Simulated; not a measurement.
# Si: pressure against volume per atom

All results are calculated. Density functional stress and forces at fixed atoms, pressure and stress positive in compression, spin-unpolarised plane waves.

Cell of the first row (space group P6_3/mmc, No. 194):
```
cell vectors (Å)
   3.7505     0.0000     0.0000
  -1.8753     3.2480     0.0000
   0.0000     0.0000     6.2061
atoms (fractions of the cell vectors)
Si  0.33333  0.66667  0.00073
Si  0.66667  0.33333  0.50073
Si  0.33333  0.66667  0.37427
Si  0.66667  0.33333  0.87427
```

Settings of every row: periodic directions 3; functional PBE; spin orbit no; potentials PAW; wave cutoff 420 eV; k mesh 12x12x4; smearing width 0.02 eV.

Limits: the cell comes from a prototype or a list of computed structures and needn't be the stable phase.

| row | volume per atom (Å³) | pressure (GPa) |
| --- | --- | --- |
| 1 | 18.9 | 8.22 |
| 2 | 19.545 | 4.38 |
| 3 | 19.861 | 2.72 |
| 4 | 20.162 | ? |
| 5 | 21.082 | -2.56 |
| 6 | 22.031 | -5.64 |

Question: what pressure should row 4 give?

Worked fit of pressure. Take u = (V_r/V)^(2/3) − 1 with V_r = 19.861 Å³ an atom, which is twice the finite (Eulerian) strain; such expansions in the strain, on which the Birch-Murnaghan equation of state is built, carry the rest volume and the bulk modulus. The shown rows have u = 0.03362, 0.01075, 0, -0.03899, -0.06679. Least squares give pressure = 2.723 + 150.57 × u + 380.5 × u² GPa; a straight line predicts inner rows, each left out in turn, worse (root mean square 0.43 against 0.012 GPa). The rows lie off it by 0.00, -0.01, 0.00, 0.01, 0.00. The pressure vanishes at u = -0.0190, or V = 20.44 Å³ an atom, and there the bulk modulus with atoms relaxed is B = −V dP/dV = (2/3)(1 + u) dP/du = 89 GPa. The withheld row has u = -0.00998, so the fit gives 2.723 + 150.57 × (-0.00998) + 380.5 × (-0.00998)² = 1.26 GPa.

The calculation gave 1.26 GPa. The fit meets it to the printed digit.

Wall-clock times with 4 atoms in the input: PBE band structure, 0.99 s on 2 threads; PBE single point (5 runs), 1.3 to 2.7 s each on 2 to 4 threads. They ran on AMD EPYC 9R45 (Zen 5) or Arm Neoverse V1 (where recorded). Each time covers all that its run computed. Some hosts were shared, so the times are rough. The program was a development build.
